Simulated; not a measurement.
# Competing defect configurations in rocksalt LiCl, charge −1

Calculated with an electronic-structure code (density functional theory, PAW, plane waves); no spin–orbit coupling unless a column names it. Supercell Cl32Li30Cu, charge −1, a = 10.133 Å, b = 10.133 Å, c = 10.133 Å, α = 90.00°, β = 90.00°, γ = 90.00°, the single k point (¼, ¼, ¼) without its symmetry partners. All starts hold the same atoms, so total energies compare directly. Each was relaxed with PBEsol in a fixed cell; other functionals are single points on PBEsol atoms.

Starts (places in fractions of the cell):
- start 1: Cu started on a Li site and a Li vacancy, 8.78 Å apart on the ideal sites at (0.500, 0.500, 0.500; 0.000, 0.000, 0.000)
- start 2: Cu started on a Li site and a Li vacancy, 3.58 Å apart on the ideal sites at (0.500, 0.500, 0.500; 0.250, 0.250, 0.500)
- start 3: Cu started on a Li site and a Li vacancy, 5.07 Å apart on the ideal sites at (0.500, 0.500, 0.500; 0.000, 0.500, 0.500)
- start 4: Cu started on a Li site and a Li vacancy, 6.20 Å apart on the ideal sites at (0.500, 0.500, 0.500; 0.250, 0.250, 0.000)

Which start is likely to end lowest, and by about how much?

PBEsol: start 3, by 0.00 eV over the next; r²SCAN: start 3, by 0.04 eV over the next; HSE06: start 3, by 0.03 eV over the next.

| start | PBEsol energy above the lowest (eV) | r²SCAN energy above the lowest (eV) | HSE06 energy above the lowest (eV) | moment (μB; PBEsol, HSE06) | nearest atoms at the end (Å) |
| --- | --- | --- | --- | --- | --- |
| start 1 | 0.07 | 0.04 | 0.03 | 0 (no spin) | Cl 2.50, Cl 2.51, Cl 2.51, Cl 2.51 |
| start 2 | 0.00 | 0.06 | 0.05 | 0 (no spin) | Cl 2.17, Cl 2.18, Cl 2.28, Li 2.80 |
| start 3 | 0.00 | 0.00 | 0.00 | 0 (no spin) | Cl 2.31, Cl 2.31, Cl 2.62, Cl 2.62 |
| start 4 | 0.08 | 0.04 | 0.03 | 0 (no spin) | Cl 2.51, Cl 2.51, Cl 2.52, Cl 2.52 |

The functionals agree on the lowest. The two lowest structures lie within 0.03 eV by HSE06, inside the errors of such a cell. In start 3 the two lie half a cell apart, so each meets a partner on both sides. In start 2 an atom moved over 1.2 Å, so the end is another structure than the start's name says.

Nearest atoms count from the first placed atom, else from the first vacant site. Each end is a point of small forces, not tested as a minimum, and a lower structure may exist that no start reached.

Time and hardware: 12 timed runs behind this (inputs of 63 atoms) took 5.1 to 25 s of wall time each (median 6.5 s), on one NVIDIA GB300 GPU, with 8 threads of Arm Neoverse V2. Among them: r2SCAN single point (4 runs), 5.3 to 6.3 s each; PBEsol relaxation (3 runs), 6.1 to 25 s each; HSE06 single point (4 runs), 19 to 24 s each. Launch command: `dft run in.yaml --threads 8 --pin off --max-ram 118750MiB --runs-dir r --events-out ev --progress --plain --backend cuda --devices 0,`. Each time covers all that its run computed. The hosts were shared, so the times are rough. The program was a development build.
